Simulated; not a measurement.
Method: DFT PBE, scalar-relativistic, plane waves, PAW. All cells share a 420 eV cutoff and Γ-centred k meshes spaced at most about 0.3 Å⁻¹ (about 0.25 or finer for metals, 2π included). No spin polarisation.

All energies are static (0 K, no zero-point motion).

Two relaxed structures of BF:

1. Space group Cmcm (No. 63), orthorhombic, a = 2.435 Å, b = 11.857 Å, c = 3.085 Å. Around B lie 2 F at 1.58 Å and 2 B at 1.74 Å; around F lie 2 B at 1.58 Å.

2. Space group Cmcm (No. 63), orthorhombic, a = 2.807 Å, b = 13.178 Å, c = 2.841 Å. Around B lie 1 F at 1.32 Å and 2 B at 1.73 Å; F is surrounded by 1 B at 1.32 Å.

Question: Which would you expect to be lower, and how large is the difference?

Answer: Cell 2 is lower, by 144 meV/atom. Cell 1 has space group Cmcm (No. 63), 11.1 Å³/atom and a gap of 1.52 eV on its mesh; cell 2 has space group Cmcm (No. 63), 13.1 Å³/atom and no gap. Counting F atoms around B (those within 1.25 times the shortest such distance or 1.15 times the sum of covalent radii), cell 1 has B 2 and cell 2 has B 1. Cell 1 and cell 2 both hold B–B chains. Both come from invented guesses. The lowest form computed isn't among them: it has space group Cmme (No. 67), 12.1 Å³/atom and lies 28 meV/atom below the best shown.

No dispersion correction is applied, so the spacing and binding between layers, chains or molecules are poorly described (Cmcm at 11.1 Å³/atom, Cmcm at 13.1 Å³/atom), and this can change margins and order among such cells. Kohn–Sham gaps at this level usually fall short of measured ones. Cells relaxed within their symmetry can be saddle points. Some candidate types were left out of the draw beforehand, so a known form may be missing.
